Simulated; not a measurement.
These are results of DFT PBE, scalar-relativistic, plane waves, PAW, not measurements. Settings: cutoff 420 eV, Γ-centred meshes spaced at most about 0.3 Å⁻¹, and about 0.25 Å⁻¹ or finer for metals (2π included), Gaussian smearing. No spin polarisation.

These are static total energies at zero pressure.

Question: Which of these relaxed structures of TlHg3S2 is the lowest in energy?
A. Space group Pmm2 (No. 25), orthorhombic, a = 3.891 Å, b = 6.570 Å, c = 6.607 Å. Around Tl lie 2 S at 2.76 Å and 1 Hg at 2.88 Å; Hg on its first site is surrounded by 2 S at 2.70 Å and 1 Hg at 2.75 Å; Hg on its second site has 1 Hg at 2.75 Å and 2 S at 2.78 Å; around S on its first site lie 2 Hg at 2.62 Å and 2 Tl at 2.76 Å; 2 more sites not described.
B. Space group P-3m1 (No. 164), trigonal, a = 4.148 Å, c = 10.467 Å. Tl is surrounded by 6 S at 3.20 Å, 6 Hg at 4.08 Å and 6 Tl at 4.15 Å; around Hg on a site of symmetry 3m lie 3 S at 2.67 Å and 3 Hg at 3.07 Å; Hg on a site of symmetry -3m is surrounded by 6 Hg at 3.07 Å; S has 3 Hg at 2.67 Å and 3 Tl at 3.20 Å.

Answer: B. The other, A, lies 93 meV/atom higher. Counting S atoms around Hg and Tl (those within 1.25 times the shortest such distance or 1.15 times the sum of covalent radii, 1.27 where that leaves under three; the shortest distance is added where it exceeds 1.18 times the sum of covalent radii; a slash parts the counts of unlike sites): B has Tl 6 from 3.2 Å, Hg 3/6 from 3.9 Å; A has Tl 2, Hg 2. Both come from invented guesses.

Spin–orbit coupling, which can matter for Hg and Tl, is left out. In P-3m1, Pmm2 an odd number of electrons in the primitive cell allows no gap without spin; a larger cell or a magnetic state could open one. Cells relaxed within their symmetry can be saddle points. Some structure types and database cells were kept out of the candidates from the start, so a known form may be missing.
